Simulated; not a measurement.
## KIO₃: XPS core lines

Cell: a COD entry whose atoms were relaxed with PBE, the cell held, repeated to a supercell; a hole's nearest image is 7.8 Å away.

```cif
data_KIO3
_symmetry_space_group_name_H-M 'R3m:H'
_symmetry_Int_Tables_number 160
_cell_length_a 6.3396
_cell_length_b 6.3396
_cell_length_c 7.9242
_cell_angle_alpha 90.000
_cell_angle_beta 90.000
_cell_angle_gamma 120.000
loop_
_atom_site_label
_atom_site_type_symbol
_atom_site_symmetry_multiplicity
_atom_site_Wyckoff_symbol
_atom_site_fract_x
_atom_site_fract_y
_atom_site_fract_z
K1 K 3 a 0.0000 0.0000 0.9961
I5 I 3 a 0.0000 0.0000 0.4935
O9 O 9 b 0.2966 0.1483 0.6018
```

One atom of each set is listed; the run and its k-mesh use a cell of 20 atoms with edges of 7.78, 7.78, 7.78 Å.

All values are calculated (DFT, PBE, plane waves and PAW, scalar-relativistic, 420 eV cutoff, Γ-centred 3×3×3 k-points, fixed occupations), not measured.

Each value is a total-energy difference between the cell with one core hole and the ground state (ΔSCF), counted from the top of the valence band. The cell with the hole is spin-polarised, as the shell with the hole is left with one unpaired spin. The periodic images are corrected with the calculated ε∞ = 3.75, 3.75, 3.17.

**Question.** What binding energies does the calculation give for K 2p, I 3d, O 1s?

**Answer.** 

```
line  atom                                            first shell  E_B (eV)  j = l + ½ / j = l − ½ (eV)
K 2p     1                                    12 O at 2.96–3.52 Å     291.5               290.6 / 293.4
I 3d     5                                          3 O at 1.84 Å     621.7               617.1 / 628.5
O 1s     9  1 I at 1.84 Å; also 1 I at 2.70 Å, 3 K at 2.96–3.21 Å     527.9                           –
```

For p, d and f shells E_B is the weighted mean of the two lines, whose splitting comes from the free atom's Dirac orbitals.

The program doubts some values: the cell is too small to check the potential alignment. Absolute PBE values can be off by an eV or more, and the 3d and 4f lines of heavy atoms by several eV. Multiplets, satellites and widths aren't calculated.

Cost: the run behind this (20 atoms in its input) took 6.6 min of wall time on one thread of Arm Neoverse V1. Command: `dft run input.yaml --threads 1 --pin off --max-ram 3072MiB --backend cpu --events-out ev --progress --plain --runs-dir out`. The host was shared, so the time is rough. The program was a development build.
